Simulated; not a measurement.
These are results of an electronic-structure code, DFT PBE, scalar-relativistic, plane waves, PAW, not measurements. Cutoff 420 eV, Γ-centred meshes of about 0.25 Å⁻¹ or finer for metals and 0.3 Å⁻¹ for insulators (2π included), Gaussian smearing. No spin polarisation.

This relaxed ScGa3N2 cell comes from a structure search over trial cells.

```yaml
crystal:
  lattice:
    - [3.18493, 0.00000, 0.00000]
    - [-1.59247, 2.75823, 0.00000]
    - [0.00000, 0.00000, 18.22041]
  atoms:
    - { symbol: Sc, position: [0.00000, 0.00000, 0.00000] }
    - { symbol: Sc, position: [0.00000, 0.00000, 0.50000] }
    - { symbol: Ga, position: [0.66667, 0.33333, 0.86344] }
    - { symbol: Ga, position: [0.33333, 0.66667, 0.13656] }
    - { symbol: Ga, position: [0.33333, 0.66667, 0.36344] }
    - { symbol: Ga, position: [0.66667, 0.33333, 0.63656] }
    - { symbol: Ga, position: [0.00000, 0.00000, 0.75000] }
    - { symbol: Ga, position: [0.00000, 0.00000, 0.25000] }
    - { symbol: N, position: [0.66667, 0.33333, 0.07057] }
    - { symbol: N, position: [0.33333, 0.66667, 0.92943] }
    - { symbol: N, position: [0.33333, 0.66667, 0.57057] }
    - { symbol: N, position: [0.66667, 0.33333, 0.42943] }
```

Wave vectors count in units of this cell's reciprocal vectors.

Task: Is it a true minimum?

Result: No. The phonons on a 3×3×1 q mesh of the computed 12-atom cell go imaginary, to 55i cm⁻¹ at q = (0.00, 0.00, 0.00). (Phonon run: 12×12×2 k mesh, Gaussian smearing of 0.10 eV.) With atoms moved at random and symmetry off, it falls by 9 meV/atom into Amm2 (No. 38). Conventional cell: a = 19.657 Å, b = 3.147 Å, c = 5.435 Å. Sc is surrounded by 6 N at 2.19–2.29 Å, 6 Ga at 3.09–3.11 Å and 6 Sc at 3.14–3.15 Å; Ga on a site of symmetry m is surrounded by 3 N at 2.20–2.23 Å, 1 Ga at 2.73 Å, 3 Sc at 3.09–3.11 Å and 6 Ga at 3.14–3.15 Å; around Ga on a second site of symmetry m lie 3 N at 2.12–2.13 Å, 3 Ga at 2.78–2.79 Å, 3 Sc at 3.09 Å and 6 Ga at 3.14–3.15 Å; N on its first site has 3 Ga at 2.12–2.13 Å and 3 Sc at 2.28–2.29 Å; 3 more sites not described.

```
CELL_PARAMETERS angstrom
19.65741 0.00000 0.00000
0.00000 1.57366 2.71766
0.00000 -1.57366 2.71766
ATOMIC_POSITIONS crystal
Sc 0.73460 0.97428 0.97428
Sc 0.26540 0.97428 0.97428
Ga 0.86244 0.31141 0.31141
Ga 0.60753 0.64088 0.64088
Ga 0.39247 0.64088 0.64088
Ga 0.13756 0.31141 0.31141
Ga 0.00000 0.24541 0.24541
Ga 0.50000 0.97625 0.97625
N 0.66395 0.30772 0.30772
N 0.79738 0.64100 0.64100
N 0.20262 0.64100 0.64100
N 0.33605 0.30772 0.30772
```

Phonons of metals hang on the k mesh and the smearing.

Wall-clock times, where recorded: PBE cell relaxation (2 runs, 12 atoms), 2.2 to 10 min each on 1 to 4 threads; PBE phonon run, 18 min on 3 threads. They ran on Intel Xeon 6975P-C (Granite Rapids). Launch command of the longest: `dft run input.yaml --threads 3 --pin off --max-ram 7680MiB --backend cpu --events-out ev --progress --plain --runs-dir out`. Each time covers all that its run computed. The hosts were shared, so the times are rough. The program was a development build.
